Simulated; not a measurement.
The elements of this relaxed trial crystal are hidden behind letters.

```
lattice vectors (Å)
  -4.5332    4.5332    3.1100
   4.5332   -4.5332    3.1100
   4.5332    4.5332   -3.1100
fractional positions
X 0.2254 0.2254 0.0000
X 0.7746 0.7746 0.0000
Z 0.1785 0.4084 0.5869
Z 0.5916 0.1785 0.7700
Z 0.4084 0.8215 0.2300
Z 0.8215 0.5916 0.4131
Q 0.7500 0.2500 0.5000
Q 0.4785 0.2059 0.1218
Q 0.3567 0.4785 0.2727
Q 0.2059 0.0840 0.7273
Q 0.0840 0.3567 0.8782
Q 0.9160 0.6433 0.1218
Q 0.7941 0.9160 0.2727
Q 0.6433 0.5215 0.7273
Q 0.5215 0.7941 0.8782
Q 0.2500 0.7500 0.5000
```

Level of theory: DFT PBE, scalar-relativistic, plane waves, PAW. Cutoff 420 eV, Γ-centred 6×6×6 mesh (16-atom cell), Gaussian smearing of 0.02 eV, no spin polarisation.

```
Space group                               : I4/m (No. 87)
Conventional cell                         : a = 9.066 Å, c = 6.220 Å
Volume per atom                           : 15.98 Å³
Density                                   : 8.82 g/cm³
Energy over the elements                  : −1.609 eV/atom
Gap on the 6×6×6 mesh of the 16-atom cell : 2.34 eV
```

Energies are uncorrected and count from the elements' standard states at the same level.

Q: X is a d-block element of period 6, Z is a p-block element of period 6 and Q is a p-block element of period 2. Which elements are they?

A: X = Ta, Z = Bi, Q = O, so the formula is TaBi2O5. Density times volume gives a mean mass of 8.82 × 15.98/1.6605 = 84.9 u per atom, and this set has 84.9 u. Ta has 4 O at 1.95 Å, 1 Ta at 2.80 Å, 1 Ta at 3.42 Å and 4 Bi at 3.48 Å; Bi is surrounded by 4 O at 2.33–2.39 Å, 4 O at 2.76–2.78 Å and 2 Ta at 3.48 Å; around O on a site of symmetry -4 lie 4 Bi at 2.39 Å, 4 O at 2.84 Å and 2 O at 3.11 Å; 1 more site not described. Other sets within the hints have nearly the same mass, so mass alone doesn't settle it; this one was computed.

Spin–orbit coupling, which can matter for Bi and Ta, is left out. Kohn–Sham gaps at this level usually fall short of measured ones. The missing spin–orbit coupling can work the other way here. Symmetry constrained the relaxation, so the result can be a saddle point. Another cell of the same search, in Cmcm, lies 146 meV/atom lower, so this cell isn't the stable form at this level.

Run times: 3 of the runs behind this (PBE cell relaxation; inputs of 16 atoms) took 2.4 to 17 min of wall time each, on one thread of Arm Neoverse V1. Launch command: `dft run input.yaml --threads 1 --pin off --max-ram 2560MiB --backend cpu --events-out ev --progress --plain --runs-dir out`. The hosts were shared, so the times are rough. The program was a development build.
